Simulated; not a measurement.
## Structure optimisation: caesium, fcc

All numbers below come from an electronic-structure code, DFT, BLYP, plane waves (420 eV) with PAW, scalar-relativistic. (PAW data from PBE, frozen cores regenerated.)

k-point mesh 7×7×7, Fermi-Dirac smearing 0.1 eV, no spin polarisation. Cell and atoms relax.

Starting structure:

```yaml
crystal:
  lattice:
    - [0.0, 3.8081113733, 3.8081113733]
    - [3.8081113733, 0.0, 3.8081113733]
    - [3.8081113733, 3.8081113733, 0.0]
  atoms:
    - { symbol: Cs, position: [0.0, 0.0, 0.0] }
hamiltonian:
  xc: blyp
  pseudopotentials:
    kind: paw
    paw:
      Cs: "pseudopotentials/Cs.paw"
basis:
  ecutwfc: 420
  fft_grid_basis: typed
kpoints:
  mp_grid: { grid: [7, 7, 7], shift: [0, 0, 0] }
magnetization:
  spin_polarized: false
scf:
  occupations: { method: fermi_dirac, width: 0.1 }
relax:
  max_steps: 60
  f_tol: 0.01
  cell: {}
```

Problem. What cell does the relaxation end in?

Solution. Fm-3m with a = 7.926 Å; 124.50 Å³ per atom against 110.45 at the start (12.7 %).

Problem. How much energy does the relaxation gain?

Solution. 10.0 meV per atom.

Path of the relaxation (the plane waves are chosen anew near the end, which can shift the energy a little):

| step | E − E(final) (meV/atom) | V (Å³/atom) | P (GPa) | max force (eV/Å) |
| --- | --- | --- | --- | --- |
| 0 | 9.95 | 110.448 | 0.24 | 0.000 |
| 1 | 8.56 | 111.398 | 0.22 | 0.000 |
| 2 | 0.17 | 122.938 | 0.02 | 0.000 |
| 3 | 0.04 | 124.503 | 0.00 | 0.000 |
| 4 | 0.00 | 124.503 | 0.00 | 0.000 |

The BLYP relaxation behind this needed 2.6 s (wall time) on 2 threads (processor not recorded). The program was a development build.
